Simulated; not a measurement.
# Migration: Mg started in the widest void in zincblende ZnO, 65 atoms, charge +2

All numbers below come from an electronic-structure code, DFT, PBEsol, PAW, plane waves.

Command:

```sh
dft run in.yaml --threads 8 --pin off --max-ram 118750MiB --runs-dir r --events-out ev --progress --plain --backend cuda --devices 0, --max-vram 170GiB
```

The input less its lattice and atoms:

```yaml
crystal:
  symmetry: { detect: false }
kpoints:
  mp_grid: { grid: [1, 1, 1], shift: [0.25, 0.25, 0.25] }
hamiltonian:
  xc: pbesol
total_charge: 2
scf:
  occupations: { method: fermi_dirac, width: 0.01 }
neb:
  images: 5
  f_tol: 0.06
  max_iterations: 90
  relax_end_points: true
```

First end, relaxed:

```
Zn O Mg
1.0
     9.09731    0.00000    0.00000
     0.00000    9.09731    0.00000
     0.00000    0.00000    9.09731
Zn O Mg
32 32 1
Direct
  0.99973 0.99957 0.00219
  0.99975 0.99959 0.49837
  0.99976 0.49950 0.00683
  0.99979 0.49944 0.49389
  0.49963 0.99958 0.00674
  0.49962 0.99961 0.49381
  0.49966 0.49953 0.03166
  0.50003 0.49986 0.46939
  0.24751 0.24735 0.00230
  0.25015 0.24999 0.50079
  0.24984 0.74944 0.00023
  0.24751 0.75154 0.49813
  0.74962 0.24977 0.00021
  0.75174 0.24735 0.49811
  0.75194 0.75178 0.00257
  0.74962 0.74947 0.50048
  0.24775 0.99955 0.25033
  0.24327 0.99959 0.75020
  0.24325 0.49949 0.25034
  0.21881 0.49989 0.75075
  0.75154 0.99960 0.25027
  0.75618 0.99963 0.75028
  0.75618 0.49946 0.25037
  0.78105 0.49949 0.75034
  0.99978 0.24759 0.25039
  0.99977 0.24307 0.75022
  0.99965 0.75141 0.25041
  0.99976 0.75603 0.75024
  0.49959 0.24308 0.25036
  0.50006 0.21863 0.75057
  0.49966 0.75601 0.25038
  0.49970 0.78089 0.75022
  0.12398 0.12382 0.12573
  0.12518 0.12503 0.62352
  0.12522 0.62603 0.12465
  0.11950 0.62825 0.62123
  0.62611 0.12514 0.12455
  0.62845 0.11928 0.62115
  0.62872 0.62855 0.13045
  0.62085 0.62064 0.62896
  0.37051 0.37038 0.13018
  0.37856 0.37841 0.62919
  0.37308 0.87384 0.12462
  0.37055 0.87945 0.62108
  0.87404 0.37289 0.12465
  0.87960 0.37036 0.62116
  0.87528 0.87512 0.12589
  0.87403 0.87387 0.62368
  0.37287 0.12504 0.37577
  0.37059 0.11931 0.87899
  0.37057 0.62826 0.37005
  0.37839 0.62070 0.87146
  0.87512 0.12379 0.37457
  0.87402 0.12514 0.87679
  0.87398 0.62594 0.37594
  0.87984 0.62857 0.87935
  0.12521 0.37277 0.37580
  0.11942 0.37043 0.87907
  0.12396 0.87495 0.37459
  0.12528 0.87386 0.87674
  0.62842 0.37040 0.37005
  0.62084 0.37821 0.87144
  0.62616 0.87387 0.37586
  0.62872 0.87963 0.87929
  0.49984 0.49968 0.75045
```

The last end differs by the jump below and was relaxed too.

Atom 65 (Mg) jumps. The converged band:

```csv
image,path length (Å),energy (eV),x of the mover (Å),y (Å),z (Å)
0,0.00,0.000,4.547,4.546,6.827
1,0.57,0.188,4.649,4.667,6.965
2,1.15,0.702,4.851,4.893,7.203
3,1.74,1.002,5.144,5.195,7.508
4,2.25,0.886,5.361,5.436,7.742
5,2.77,0.717,5.552,5.594,7.875
6,3.29,0.608,5.681,5.679,7.961
```

Highest image (3):

```
Zn O Mg
1.0
     9.09731    0.00000    0.00000
     0.00000    9.09731    0.00000
     0.00000    0.00000    9.09731
Zn O Mg
32 32 1
Direct
  0.99817 0.99880 0.00063
  0.99912 0.99975 0.49685
  0.00128 0.49854 0.00193
  0.00806 0.49960 0.48765
  0.49824 0.00330 0.00705
  0.50170 0.00133 0.49460
  0.52054 0.45099 0.06735
  0.50185 0.49973 0.49797
  0.24331 0.24375 0.99631
  0.25199 0.25303 0.50343
  0.24959 0.75053 0.00366
  0.24353 0.74592 0.49245
  0.75578 0.24803 0.00131
  0.74610 0.24298 0.49416
  0.75405 0.75271 0.00218
  0.74902 0.75264 0.50208
  0.24608 0.99886 0.25038
  0.23630 0.00992 0.75022
  0.24624 0.50108 0.25188
  0.24473 0.50214 0.74878
  0.74984 0.99724 0.24995
  0.75075 0.99952 0.74892
  0.75781 0.49860 0.25505
  0.80810 0.50945 0.71539
  0.00064 0.24628 0.25034
  0.00123 0.24536 0.75160
  0.99855 0.74944 0.24840
  0.00454 0.75672 0.74828
  0.49979 0.23452 0.26191
  0.49969 0.24583 0.75178
  0.49892 0.74960 0.24932
  0.46149 0.81293 0.75829
  0.12184 0.12145 0.12381
  0.12080 0.12817 0.62010
  0.12492 0.62449 0.12411
  0.12024 0.62425 0.62285
  0.62620 0.12587 0.12548
  0.62315 0.12304 0.62575
  0.62558 0.62166 0.12013
  0.63400 0.61639 0.63068
  0.36000 0.35525 0.13918
  0.37909 0.37897 0.63016
  0.37507 0.87472 0.12661
  0.35467 0.89015 0.60758
  0.87618 0.37501 0.12563
  0.88699 0.35989 0.60740
  0.87337 0.87363 0.12410
  0.87459 0.87567 0.62538
  0.36867 0.12123 0.37890
  0.37432 0.12097 0.87426
  0.37644 0.62287 0.37400
  0.37220 0.64024 0.86176
  0.87319 0.12179 0.37158
  0.87317 0.12359 0.87440
  0.87401 0.62686 0.37699
  0.87428 0.62570 0.87379
  0.12766 0.37053 0.37221
  0.12354 0.37537 0.87344
  0.12051 0.87343 0.37169
  0.12541 0.87574 0.87661
  0.62352 0.37430 0.37123
  0.61869 0.37642 0.88527
  0.62426 0.87173 0.37461
  0.62229 0.87138 0.87569
  0.56543 0.57104 0.82531
```

Question: What are the barriers forward and back?

Answer: 1.002 eV forward and 0.394 eV back, at the single k point (¼, ¼, ¼) without its symmetry partners and without charge corrections. The two differ because the ends are different sites or relaxed into different distortions; from the lower end the barrier is the larger one. The one k point singles out an axis, so the ends can be distorted along it and jumps that symmetry makes equal can differ. The highest image climbed; that it is a first-order saddle isn't proved.

Time: 29 s of wall time on one NVIDIA GB200 with 8 processor threads, on a host shared with other runs; peak host memory 2.4 GiB.
